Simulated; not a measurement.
# SnO: the cost of one run

Method: DFT PBE+D3(BJ), scalar-relativistic, plane waves, PAW.

5 further runs of the same task are left out: 5 set aside as unsound or not needed.

## (1) The system as given

The structure is orthorhombic, space group Pmma (No. 51). Conventional cell: a = 4.723 Å, b = 4.723 Å, c = 18.955 Å, α = 90.00°, β = 90.00°, γ = 90.00°. Sn (site symmetry mm2) has 4 O at 2.39 Å as nearest neighbours. O (site symmetry mm2) is surrounded by 4 Sn at 2.39 Å.

As a file:

```cif
data_structure
_symmetry_space_group_name_H-M 'P 1'
_symmetry_Int_Tables_number 1
_cell_length_a 4.7230
_cell_length_b 4.7230
_cell_length_c 18.9550
_cell_angle_alpha 90.000
_cell_angle_beta 90.000
_cell_angle_gamma 90.000
_cell_volume 422.82
loop_
_atom_site_label
_atom_site_type_symbol
_atom_site_fract_x
_atom_site_fract_y
_atom_site_fract_z
_atom_site_occupancy
Sn1 Sn 0.00000 0.00000 0.25659 1
Sn2 Sn 0.50000 0.50000 0.25659 1
O1 O 0.00000 0.50000 0.27578 1
O2 O 0.50000 0.00000 0.23740 1
Sn3 Sn 0.50000 0.00000 0.43742 1
Sn4 Sn 0.00000 0.50000 0.43742 1
O3 O 0.50000 0.50000 0.45661 1
O4 O 0.00000 0.00000 0.41823 1
```

This is the geometry of the first run shown, built on a cell relaxed beforehand with the same method.

## (2) Plan of the line

Atoms count from 1 in the order of the input.

The upper layer of a bilayer is slid over the lower one; relaxed at each slide: nothing; the origin of the map has O8 above O3; the distance between the facing planes is held at 2.70 Å.

- slide of the upper layer along the first cell vector, from O8 above O3: 10 values from 0.0 to 0.9, periodic
- slide of the upper layer along the second cell vector, from O8 above O3: 10 values from 0.0 to 0.9, periodic

Nothing else is relaxed. Points are written as (first, second).

The two vectors of the plane (Å): (4.723, 0.000, 0.000); (0.000, 4.723, 0.000).

## (3) Point (0/10, 5/10) of the map's two axes

The cell repeats along c, and a dipole correction in the vacuum removes the field between the copies.

The input, input.yaml:

```yaml
crystal:
  lattice:
    - [4.7229721006, 0.0, 0.0]
    - [0.0, 4.7229721006, 0.0]
    - [0.0, 0.0, 18.9549999963]
  atoms:
    - { symbol: Sn, position: [0.0, 0.0, 0.2565945661] }
    - { symbol: Sn, position: [0.5, 0.5, 0.2565945661] }
    - { symbol: O, position: [0.0, 0.5, 0.2757847533] }
    - { symbol: O, position: [0.5, 0.0, 0.2374043788] }
    - { symbol: Sn, position: [-0.5, 1.0, 0.4374175679] }
    - { symbol: Sn, position: [0.0, 1.5, 0.4374175679] }
    - { symbol: O, position: [-0.5, 1.5, 0.4566077551] }
    - { symbol: O, position: [0.0, 1.0, 0.4182273806] }
basis:
  ecutwfc: 420
kpoints:
  mp_grid: { grid: [7, 7, 1] }
hamiltonian:
  xc: pbe
  pseudopotentials: { kind: paw, paw: { folder: soft_1 } }
  dispersion: d3bj
scf:
  occupations: { method: gaussian, width: 0.05 }
output:
  forces: true
  eigenvalues: true
efield:
  axis: 3
  dipole_correction: true
  ramp_width: 0.04
```

Command:

```
$ dft run input.yaml --threads 1 --pin off --max-ram 3072MiB --backend cpu --events-out ev --progress --plain --runs-dir out
```

What time and memory should one allow on 1 thread of Arm Neoverse V1, shared host?

About 31 s, with a peak of 0.58 GiB.
